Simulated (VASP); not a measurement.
Set up this calculation in VASP 6.6.1, as the native input.

* Task: single point
* Functional: PBE
* Dispersion: D3(BJ)
* Potentials or basis: VASP PAW PBE potentials, release 64 (In_d, P)
* Cutoff: 520 eV
* k mesh: 6 × 6 × 1
* Occupations: gaussian, width 0.1 eV
* Spin: no spin polarisation
* Dipole correction: yes
* Further INCAR settings: ALGO = Fast; EDIFF = 1e-06; NBANDS = 16

The structure of InP lies in POSCAR:

```
InP
1.0
    4.2256701244      0.0000000000      0.0000000000
   -2.1128350622      3.6595376757      0.0000000000
    0.0000000000      0.0000000000     28.0000000000
In P
1 1
Direct
    0.3333333333      0.6666666667      0.5088928571
    0.6666666667      0.3333333333      0.4911071429
```

The cell was built by a generator and needn't be a form met in nature.

The input as run:

INCAR

```
SYSTEM = InP
PREC = Accurate
ENCUT = 520
EDIFF = 1E-6
ISMEAR = 0
SIGMA = 0.1
LREAL = .FALSE.
LASPH = .TRUE.
NELM = 100
ALGO = Fast
ISIF = 2
LWAVE = .FALSE.
LCHARG = .FALSE.
LDIPOL = .TRUE.
IDIPOL = 3
DIPOL = 0.5 0.5 0.500
GGA = PE
IVDW = 12
NBANDS = 16
```

KPOINTS

```
Automatic mesh
0
G
  6 6 1
  0 0 0
```

Potentials or basis: VASP PAW PBE potentials, release 64 (In_d, P).

Launch:

```console
$ cat potpaw_PBE.64/In_d/POTCAR potpaw_PBE.64/P/POTCAR > POTCAR
$ mpirun -np 1 vasp_std > vasp.out
```

It gave:

The largest force is 0.014 eV/Å, the band gap on the k mesh is 1.05 eV, indirect (least direct gap 1.24 eV) and the dispersion energy per atom is -0.128 eV.

Caveat: spin-orbit coupling is left out, which moves the levels of the heavy elements.

It took 2.3 min on 1 thread of Intel(R) Xeon(R) 6975P-C (Granite Rapids), on a shared host, peak memory 0.47 GiB.
